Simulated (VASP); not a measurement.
# ScBi (Fm-3m) in VASP: notebook

The runs below take ScBi through single point, with PBE.

All numbers are computed with VASP 6.6.1; they aren't measurements. Logs are shortened: lines on timing, memory, paths and dates and some standing lists are left out, and cuts for length are marked.

### Step 1. The structure

Symmetry: Fm-3m, No. 225, cubic system. Conventional cell: a = 6.031 Å, b = 6.031 Å, c = 6.031 Å, α = 90.00°, β = 90.00°, γ = 90.00°. Sc (site symmetry m-3m) is surrounded by 6 Bi at 3.02 Å. Bi (site symmetry m-3m) has 6 Sc at 3.02 Å as nearest neighbours.

The cell comes from a database or a generator and needn't be the stable form of this composition.

### Step 2. Single point, PBE

File INCAR:

```
PREC = Accurate
ENCUT = 520
EDIFF = 1E-6
ISMEAR = -1
SIGMA = 0.05
LREAL = F
LASPH = T
NELM = 60
ALGO = Normal
ISIF = 2
LWAVE = F
LCHARG = F
GGA = PE
NBANDS = 20
```

File KPOINTS:

```
Automatic mesh
0
Gamma
  10 10 10
```

File POSCAR:

```
ScBi
1.0
    0.0000000000      3.0153807722      3.0153807722
    3.0153807722      0.0000000000      3.0153807722
    3.0153807722      3.0153807722      0.0000000000
Sc Bi
1 1
Direct
    0.0000000000      0.0000000000      0.0000000000
    0.5000000000      0.5000000000      0.5000000000
```

Potentials or basis: VASP PAW PBE potentials, release 64 (Sc_sv, Bi_d).

Run with:

```console
$ cat potpaw_PBE.64/Sc_sv/POTCAR potpaw_PBE.64/Bi_d/POTCAR > POTCAR
$ mpirun -np 1 vasp_std > vasp.out
```

OUTCAR:

```text
PREC = Accurate
   ENCUT = 520
   EDIFF = 1E-6
   ISMEAR = -1
   LREAL = F
   LASPH = T
   NELM = 60
   ISIF = 2
   GGA = PE

 ion  position               nearest neighbor table
   1  0.000  0.000  0.000-   2 3.02   2 3.02   2 3.02   2 3.02   2 3.02   2 3.02
   2  0.500  0.500  0.500-   1 3.02   1 3.02   1 3.02   1 3.02   1 3.02   1 3.02

  LATTYP: Found a face centered cubic cell.
 ALAT       =     6.0307615444

  Lattice vectors:

 A1 = (   0.0000000000,   3.0153807722,   3.0153807722)
 A2 = (   3.0153807722,   0.0000000000,   3.0153807722)
 A3 = (   3.0153807722,   3.0153807722,   0.0000000000)

Analysis of symmetry for initial positions (statically):
=====================================================================
 Subroutine PRICEL returns:
 Original cell was already a primitive cell.

 Routine SETGRP: Setting up the symmetry group for a
 face centered cubic supercell.

 Subroutine GETGRP returns: Found 48 space group operations
 (whereof 48 operations were pure point group operations)
 out of a pool of 48 trial point group operations.

The static configuration has the point symmetry O_h .

Analysis of symmetry for dynamics (positions and initial velocities):
=====================================================================
 Subroutine PRICEL returns:
 Original cell was already a primitive cell.

 Routine SETGRP: Setting up the symmetry group for a
 face centered cubic supercell.

 Subroutine GETGRP returns: Found 48 space group operations
 (whereof 48 operations were pure point group operations)
 out of a pool of 48 trial point group operations.

The dynamic configuration has the point symmetry O_h .

 Subroutine INISYM returns: Found 48 space group operations
 (whereof 48 operations are pure point group operations),
 and found     1 'primitive' translations

----------------------------------------------------------------------------------------

                                     Primitive cell

  volume of cell :      54.8348

  direct lattice vectors                    reciprocal lattice vectors
     0.000000000  3.015380772  3.015380772    -0.165816538  0.165816538  0.165816538
     3.015380772  0.000000000  3.015380772     0.165816538 -0.165816538  0.165816538
     3.015380772  3.015380772  0.000000000     0.165816538  0.165816538 -0.165816538

  length of vectors
     4.264392384  4.264392384  4.264392384     0.287202668  0.287202668  0.287202668

  position of ions in fractional coordinates (direct lattice)
     0.000000000  0.000000000  0.000000000
     0.500000000  0.500000000  0.500000000

  ion indices of the primitive-cell ions
   primitive index   ion index
                 1           1
                 2           2

----------------------------------------------------------------------------------------

 KPOINTS: Automatic mesh

Automatic generation of k-mesh.
 Grid dimensions read from file:
 generate k-points for:   10   10   10

 Generating k-lattice:

  Cartesian coordinates                     Fractional coordinates (reciprocal lattice)
    -0.016581654  0.016581654  0.016581654     0.100000000  0.000000000  0.000000000
     0.016581654 -0.016581654  0.016581654     0.000000000  0.100000000  0.000000000
     0.016581654  0.016581654 -0.016581654     0.000000000  0.000000000  0.100000000

  Length of vectors
     0.028720267  0.028720267  0.028720267

  Shift w.r.t. Gamma in fractional coordinates (k-lattice)
     0.000000000  0.000000000  0.000000000

 Subroutine IBZKPT returns following result:
 ===========================================

 Found     47 irreducible k-points:

 Following reciprocal coordinates:
            Coordinates               Weight
  0.000000  0.000000  0.000000      1.000000
  0.100000  0.000000  0.000000      8.000000
  0.200000  0.000000  0.000000      8.000000
  0.300000  0.000000  0.000000      8.000000
  0.400000  0.000000  0.000000      8.000000
  0.500000  0.000000  0.000000      4.000000
[... 16 lines left out ...]
  0.300000  0.300000  0.000000      6.000000
  0.400000  0.300000  0.000000     24.000000
 [... further k-points ...]
   k-points           NKPTS =     47   k-points in BZ     NKDIM =     47   number of bands    NBANDS=     20
   number of dos      NEDOS =    301   number of ions     NIONS =      2
   total plane-waves  NPLWV =  32768
   dimension x,y,z NGX =    32 NGY =   32 NGZ =   32
   dimension x,y,z NGXF=    64 NGYF=   64 NGZF=   64
   ions per type =               1   1
   NGX,Y,Z   is equivalent  to a cutoff of  12.48, 12.48, 12.48 a.u.
   NGXF,Y,Z  is equivalent  to a cutoff of  24.95, 24.95, 24.95 a.u.
 SYSTEM =  unknown system
   PREC   = accura    normal or accurate (medium, high low for compatibility)
   ISTART =      0    job   : 0-new  1-cont  2-samecut
   ICHARG =      2    charge: 1-file 2-atom 10-const
   ISPIN  =      1    spin polarized calculation?
   LNONCOLLINEAR =      F non collinear calculations
   LSORBIT =      F    spin-orbit coupling
   LASPH  =      T    aspherical Exc in radial PAW
   ENCUT  =  520.0 eV  38.22 Ry    6.18 a.u.   7.93  7.93  7.93*2*pi/ulx,y,z
   NELM   =     60;   NELMIN=  2; NELMDL= -5     # of ELM steps
   EDIFF  = 0.1E-05   stopping-criterion for ELM
   LREAL  =      F    real-space projection
   EDIFFG = 0.1E-04   stopping-criterion for IOM
   NSW    =      0    number of steps for IOM
   IBRION =     -1    ionic relax: 0-MD 1-quasi-New 2-CG
   NFREE  =      0    steps in history (QN), initial steepest desc. (CG)
   ISIF   =      2    stress and relaxation
   ISYM   =      2    0-nonsym 1-usesym 2-fastsym
   POTIM  = 0.5000    time-step for ionic-motion
   TEBEG  =    0.0;   TEEND  =   0.0 temperature during run
   PSTRESS=    0.0 pullay stress
   NELECT =      26.0000    total number of electrons
   NUPDOWN=      -1.0000    fix difference up-down
   EMIN   =  10.00;   EMAX   =-10.00  energy-range for DOS
   EFERMI =   0.00;   METHOD = LEGACY
   ISMEAR =    -1;   SIGMA  =   0.05  broadening in eV -4-tet -1-fermi 0-gaus
   EFERMI_NEDOS =   21; number of points for ismear=-14 and -15
   IALGO  =     38    algorithm
   IMIX   =      4    mixing-type and parameters
     AMIX     =   0.40;   BMIX     =  1.00
     AMIX_MAG =   1.60;   BMIX_MAG =  1.00
  volume/ion in A,a.u.               =      27.42       185.02
  Fermi-wavevector in a.u.,A,eV,Ry     =   1.276577  2.412381 22.172729  1.629650
  Thomas-Fermi vector in A             =   2.409226
   LORBIT       =      0    0 simple, 1 ext, 2 COOP (PROOUT), +10 PAW based schemes
   GGA     = PE    functional components
   LHFCALC =     F    Hartree Fock is set to
   AEXX    =    0.0000 exact exchange contribution
   IVDW    =     0    specifies the selected vdW correction
   LEPSILON=     F    determine dielectric tensor
   LRPA    =     F    only Hartree local field effects (RPA)
 non-spin polarized calculation
  energy-cutoff  :      520.00
  volume of cell :       54.83
 maximum number of plane-waves:      1490
   NGX = 15   NGY = 15   NGZ = 15

 number of electron      26.0000000 magnetization

 Free energy of the ion-electron system (eV)
  ---------------------------------------------------
  ext. energy  EPLUGINS =         0.00000000
  ---------------------------------------------------
  free energy    TOTEN  =       -11.49778725 eV

  energy without entropy =      -11.49446602  energy(sigma->0) =      -11.49612663

 E-fermi :   6.1357     XC(G=0): -10.0506

 val. band max:        6.1322498457   @ k =   0.5000   0.4000   0.0000
 cond. band min:       6.2508376139   @ k =   0.1000   0.0000   0.0000
 fundamental gap:      0.1185877683
 Fermi energy:         6.1357082088

 k-point     1 :       0.0000    0.0000    0.0000
  band No.  band energies     occupation
      1     -44.1394      2.00000
      2     -22.7574      2.00000
      3     -22.7574      2.00000
      4     -22.7574      2.00000
      5     -16.0817      2.00000
      6     -16.0817      2.00000
[... 12 lines left out ...]
     19       9.3026      0.00000
     20      12.9229      0.00000

 k-point     2 :       0.1000    0.0000    0.0000
  band No.  band energies     occupation
      1     -44.1392      2.00000
      2     -22.7604      2.00000
      3     -22.7584      2.00000
      4     -22.7584      2.00000
      5     -16.0792      2.00000
      6     -16.0792      2.00000
[... 12 lines left out ...]
     19      10.2524      0.00000
     20      12.9334      0.00000

 k-point     3 :       0.2000    0.0000    0.0000
  band No.  band energies     occupation
      1     -44.1388      2.00000
      2     -22.7683      2.00000
      3     -22.7612      2.00000
      4     -22.7612      2.00000
      5     -16.0730      2.00000
      6     -16.0730      2.00000
[... 12 lines left out ...]
     19      11.0619      0.00000
     20      13.2716      0.00000

 k-point     4 :       0.3000    0.0000    0.0000
  band No.  band energies     occupation
      1     -44.1382      2.00000
      2     -22.7779      2.00000
      3     -22.7647      2.00000
      4     -22.7647      2.00000
      5     -16.0655      2.00000
      6     -16.0655      2.00000
[... 12 lines left out ...]
     19      10.5185      0.00000
     20      13.2488      0.00000

 k-point     5 :       0.4000    0.0000    0.0000
  band No.  band energies     occupation
      1     -44.1378      2.00000
      2     -22.7858      2.00000
      3     -22.7675      2.00000
      4     -22.7675      2.00000
      5     -16.0597      2.00000
      6     -16.0597      2.00000
[... 12 lines left out ...]
     19      10.7413      0.00000
     20      12.4357      0.00000

 k-point     6 :       0.5000    0.0000    0.0000
  band No.  band energies     occupation
      1     -44.1377      2.00000
      2     -22.7888      2.00000
      3     -22.7685      2.00000
      4     -22.7685      2.00000
      5     -16.0576      2.00000
      6     -16.0576      2.00000
[... 12 lines left out ...]
     19      11.1007      0.00000
     20      12.0210      0.00000

 k-point     7 :       0.1000    0.1000    0.0000
  band No.  band energies     occupation
      1     -44.1391      2.00000
      2     -22.7619      2.00000
      3     -22.7584      2.00000
      4     -22.7584      2.00000
      5     -16.0805      2.00000
      6     -16.0769      2.00000
[... 12 lines left out ...]
     19      10.7692      0.00000
     20      12.9549      0.00000
[... 277 lines left out ...]
 k-point    20 :      -0.4000    0.2000    0.0000
  band No.  band energies     occupation
      1     -44.1375      2.00000
      2     -22.7841      2.00000
      3     -22.7713      2.00000
      4     -22.7691      2.00000
      5     -16.0682      2.00000
      6     -16.0568      2.00000
[... 12 lines left out ...]
     19      10.5632      0.00000
     20      13.4420      0.00000

 k-point    21 :      -0.3000    0.2000    0.0000
  band No.  band energies     occupation
      1     -44.1377      2.00000
      2     -22.7825      2.00000
      3     -22.7687      2.00000
      4     -22.7684      2.00000
      5     -16.0703      2.00000
      6     -16.0563      2.00000
[... 12 lines left out ...]
     19      10.6362      0.00000
     20      13.4515      0.00000

 k-point    22 :      -0.2000    0.2000    0.0000
  band No.  band energies     occupation
      1     -44.1381      2.00000
      2     -22.7785      2.00000
      3     -22.7663      2.00000
      4     -22.7651      2.00000
      5     -16.0722      2.00000
      6     -16.0599      2.00000
[... 12 lines left out ...]
     19      11.0805      0.00000
     20      13.1377      0.00000

 k-point    23 :       0.3000    0.3000    0.0000
  band No.  band energies     occupation
      1     -44.1380      2.00000
      2     -22.7791      2.00000
      3     -22.7641      2.00000
      4     -22.7641      2.00000
      5     -16.0736      2.00000
      6     -16.0707      2.00000
[... 12 lines left out ...]
     19      10.3207      0.00000
     20      13.0527      0.00000

 k-point    24 :       0.4000    0.3000    0.0000
  band No.  band energies     occupation
      1     -44.1377      2.00000
      2     -22.7809      2.00000
      3     -22.7667      2.00000
      4     -22.7659      2.00000
      5     -16.0736      2.00000
      6     -16.0702      2.00000
[... 12 lines left out ...]
     19       9.8378      0.00000
     20      13.0995      0.00000

 [... further k-points ...]
[... 5 lines left out ...]
  --------------------------------------------------------------------------------------
  -------------------------------------------------------------------------------------
  Total       -0.0026696     -0.0026696     -0.0026696      0.0000000      0.0000000     -0.0000000
  in kB       -0.0780003     -0.0780003     -0.0780003      0.0000000      0.0000000     -0.0000000
  external PRESSURE =      -0.0780003 kB  Pullay stress =       0.0000000 kB

 VOLUME and BASIS-vectors are now :
 -----------------------------------------------------------------------------
  energy-cutoff  :      520.00
  volume of cell :       54.83
      direct lattice vectors                 reciprocal lattice vectors
     0.000000000  3.015380772  3.015380772    -0.165816538  0.165816538  0.165816538
     3.015380772  0.000000000  3.015380772     0.165816538 -0.165816538  0.165816538
     3.015380772  3.015380772  0.000000000     0.165816538  0.165816538 -0.165816538

 POSITION                                       TOTAL-FORCE (eV/Angst)
 -----------------------------------------------------------------------------------
      0.00000      0.00000      0.00000         0.000000     -0.000000     -0.000000
      3.01538      3.01538      3.01538        -0.000000      0.000000      0.000000
 -----------------------------------------------------------------------------------
    total drift:                                0.000000     -0.000000      0.000000

  FREE ENERGIE OF THE ION-ELECTRON SYSTEM (eV)
  ---------------------------------------------------
  free  energy   TOTEN  =       -11.4977872457 eV

  energy  without entropy=      -11.4944660155  energy(sigma->0) =      -11.49612663
```

Run time: 28 s. Hardware: 1 thread of AMD EPYC 9R45 (Zen 5), shared host; peak memory 0.17 GiB.

What came out:

```
Free energy            : -11.4978 eV
Pressure               : 0.0 GPa
Band gap on the k mesh : none (metal or under the smearing width)
```

Levels at points of the mesh, in eV from the Fermi level:
```csv
k point,band 10,band 11,band 12,band 13,band 14,band 15,band 16,band 17
"(0.00, 0.00, 0.00)",-11.69,0.64,0.64,0.64,0.99,0.99,1.15,1.15
"(0.50, 0.00, 0.00)",-10.45,-4.61,-1.67,-1.67,1.51,1.51,1.75,3.22
"(0.50, 0.50, 0.00)",-10.41,-3.65,-1.00,-1.00,-0.45,1.40,1.86,1.86
```

Caveat: spin-orbit coupling is left out, which moves the levels of the heavy elements.

### Step 3. Single point, PBE (volume scaled by 1.02)

File INCAR:

```
PREC = Accurate
ENCUT = 520
EDIFF = 1E-7
ISMEAR = -1
SIGMA = 0.05
LREAL = F
LASPH = T
NELM = 60
ALGO = Fast
ISIF = 2
LWAVE = F
LCHARG = F
GGA = PE
NBANDS = 20
```

File KPOINTS:

```
regular mesh
0
Gamma
  10 10 10
```

File POSCAR:

```
ScBi
1.0
    0.0000000000      3.0353507632      3.0353507632
    3.0353507632      0.0000000000      3.0353507632
    3.0353507632      3.0353507632      0.0000000000
Sc Bi
1 1
Direct
    0.0000000000      0.0000000000      0.0000000000
    0.5000000000      0.5000000000      0.5000000000
```

Potentials or basis: VASP PAW PBE potentials, release 64 (Sc_sv, Bi_d).

Run with:

```console
$ cat potpaw_PBE.64/Sc_sv/POTCAR potpaw_PBE.64/Bi_d/POTCAR > POTCAR
$ mpirun -np 1 vasp_std > vasp.out
```

Run time: 42 s. Hardware: 1 thread of AMD EPYC 9R45 (Zen 5), shared host; peak memory 0.17 GiB.

Results (log left out):

```yaml
Free_energy: -11.4944 eV
Pressure: -1.1 GPa
Band_gap_on_the_k_mesh: none (metal or under the smearing width)
```

Levels at points of the mesh, in eV from the Fermi level:
```
           k point  band 11  band 12  band 13  band 14  band 15  band 16
(0.00, 0.00, 0.00)     0.62     0.62     0.62     0.95     0.95     1.10
(0.50, 0.00, 0.00)    -4.54    -1.64    -1.64     1.47     1.47     1.70
(0.50, 0.50, 0.00)    -3.59    -1.00    -1.00    -0.42     1.35     1.81
```

Caveat: spin-orbit coupling is left out, which moves the levels of the heavy elements.
